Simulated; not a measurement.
MoP, 2 atoms in the cell. Symmetry: Fm-3m, No. 225, cubic system. Conventional cell: a = 5.305 Å, b = 5.305 Å, c = 5.305 Å, α = 90.00°, β = 90.00°, γ = 90.00°. Mo (site symmetry m-3m) has 6 P at 2.65 Å as nearest neighbours. Around P (site symmetry m-3m) lie 6 Mo at 2.65 Å. The cell was built by a generator and needn't be a form met in nature.

```yaml
Program: an electronic-structure code
Task: band structure
Functional: HSE03
Potentials_or_basis: built-in PAW
Cutoff: "420 eV (not typed: the program's choice for these potentials)"
k_mesh: 5 × 5 × 5
Occupations: fermi-dirac, width 0.05 eV
Spin: no spin polarisation
Path: "[[\"G\", \"X\", \"W\", \"K\", \"G\", \"L\", \"U\", \"W\", \"L\", \"K\"], [\"U\", \"X\"]]"
Points_for_each_segment_of_the_path: 4
```

Hardware: 1 × NVIDIA H100 80GB HBM3 with 2 threads of AMD EPYC 7R13 Processor (Zen 3), with other jobs on the host.

How long does it take, and how much memory?

Run time: 55 s on 1 × NVIDIA H100 80GB HBM3 with 2 threads of AMD EPYC 7R13 Processor (Zen 3), with other jobs on the host, peak memory 1.5 GiB. Counts: scf iterations 17, plane waves 725, k points 10, bands 16.
